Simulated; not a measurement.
# WF2, a slab in vacuum

```xyz
3
Lattice="3.3701 0.0000 0.0000 -0.0845 -3.2863 0.0000 0.0000 0.0000 12.9170" Properties=species:S:1:pos:R:3 pbc="T T T"
W     2.9102   -0.0305    0.3327
F     3.2058   -2.0209    2.0641
F     1.3976   -1.8360    1.2164
```

The numbers come from plane-wave PAW DFT: PBE, no spin polarisation, 420 eV, 5×6×1 (shifted by 0.5, 0.5, 0 steps) k points, fermi-dirac occupations (width 0.1 eV). Nothing was relaxed.

(1) What is the formation energy?

(2) Metal or insulator?

(3) Which element gives electrons and which takes them?

(4) Describe some of the short contacts.

Origin: a slab in vacuum, so it need not be a known compound. Caveats: the exchange-correlation potential is rough where the density is thin; many states at the Fermi level without spin polarisation, so a magnetic state may lie lower; the k mesh is coarse if the cell is a metal; atoms or cell far from equilibrium; stress is the mean over slab and vacuum.

Results:

(1) 0.88 eV an atom against the elements' usual phases (free molecules for gases, crystals otherwise, with no correction for O₂ or N₂), so at this geometry it isn't bound against them. Relaxing would lower it.

(2) It is a metal, with about 2.7 states/eV a cell as the mean within 0.25 eV of the Fermi level, mostly W d (80 %).

(3) Bader charges in e: W +1.11, F -0.60 to -0.51. In the mean W gives up most and F takes most.

(4) F–F at 1.79 Å: least valence density 0.64 e/Å³ and ELF 0.09 there. W–F at 2.20 Å: least valence density 0.51 e/Å³ and ELF 0.21 there. Both are smooth PAW fields, read partly inside the augmentation spheres.

Run time: the run behind this (3 atoms in its input) took 25 s (wall time) on 2 threads (processor not recorded). The program was a development build.
